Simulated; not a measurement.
Trial structure of Sn₃PbS₄, not yet relaxed:

```cif
data_structure
_symmetry_space_group_name_H-M 'P4/mmm'
_symmetry_Int_Tables_number 123
_cell_length_a 4.2006
_cell_length_b 4.2006
_cell_length_c 11.8810
_cell_angle_alpha 90.000
_cell_angle_beta 90.000
_cell_angle_gamma 90.000
_cell_volume 209.64
loop_
_atom_site_label
_atom_site_type_symbol
_atom_site_symmetry_multiplicity
_atom_site_Wyckoff_symbol
_atom_site_fract_x
_atom_site_fract_y
_atom_site_fract_z
_atom_site_occupancy
Sn1 Sn 2 g 0.00000 0.00000 0.25000 1
Sn2 Sn 1 d 0.50000 0.50000 0.50000 1
Pb1 Pb 1 c 0.50000 0.50000 0.00000 1
S1 S 1 a 0.00000 0.00000 0.00000 1
S2 S 2 h 0.50000 0.50000 0.25000 1
S3 S 1 b 0.00000 0.00000 0.50000 1
```

Method: DFT PBE, scalar-relativistic, plane waves, PAW. Cutoff 420 eV; k points 4×4×2 on the computed 8-atom cell (Γ-centred); Gaussian smearing, width 0.10 eV; no spin polarisation.

Formation energies are uncorrected and refer to the elements' standard structures at the same level. The references include grey tin.

Task: Estimate its pressure, forces and energy as it stands.

Result: The pressure is -1.5 GPa (the mean over three directions, positive in compression), the largest force is 0.21 eV/Å, and the energy is −0.43 eV/atom against the elements. The shortest distance is 2.97 Å.

Task: Is it a good guess?

Result: A good one: relaxing gains under 0.03 eV/atom in 5 ionic steps and ends at −0.443 eV/atom on the finer mesh. The symmetry stays P4/mmm (No. 123). The volume per atom shrinks by 2.4 %, from 26.2 to 25.6 Å³. The shortest distance goes from 2.97 Å (Pb–S and Sn–S) to 2.89 Å (Sn–S). Conventional cell: a = 4.167 Å, c = 11.784 Å. Sn on a site of symmetry 4mm is surrounded by 6 S at 2.92–2.97 Å; around Pb lie 6 S at 2.95–3.00 Å; around S on a site of symmetry 4/mmm lie 4 Pb at 2.95 Å and 2 Sn at 2.97 Å; 3 more sites not described.

The last run used a 10×10×4 mesh (in the run's order of axes) for its 8-atom cell and Gaussian smearing of 0.10 eV. These runs have no spin–orbit coupling, which can matter for Pb. The reference form of S is held partly by dispersion forces, which this level lacks. The relaxation can't lower the symmetry of the start, and the grade says only how near the guess is to its own end. A structure relaxed within its symmetry needn't be a true minimum. Another cell of Sn3PbS4 relaxed alike, in Pm, lies 23 meV/atom lower, so this cell isn't the stable form at this level.

Wall-clock times with 8 atoms in the input, where recorded: PBE single point, 14 s; PBE cell relaxation (2 runs), 5.2 to 6.5 min each. They ran on one thread of AMD EPYC (Zen 3). Launch command: `dft run input.yaml --threads 1 --pin off --max-ram 2560MiB --backend cpu --events-out ev --progress --plain --runs-dir out`. This isn't a like-for-like benchmark. The hosts were shared with other jobs. The program was a development build.
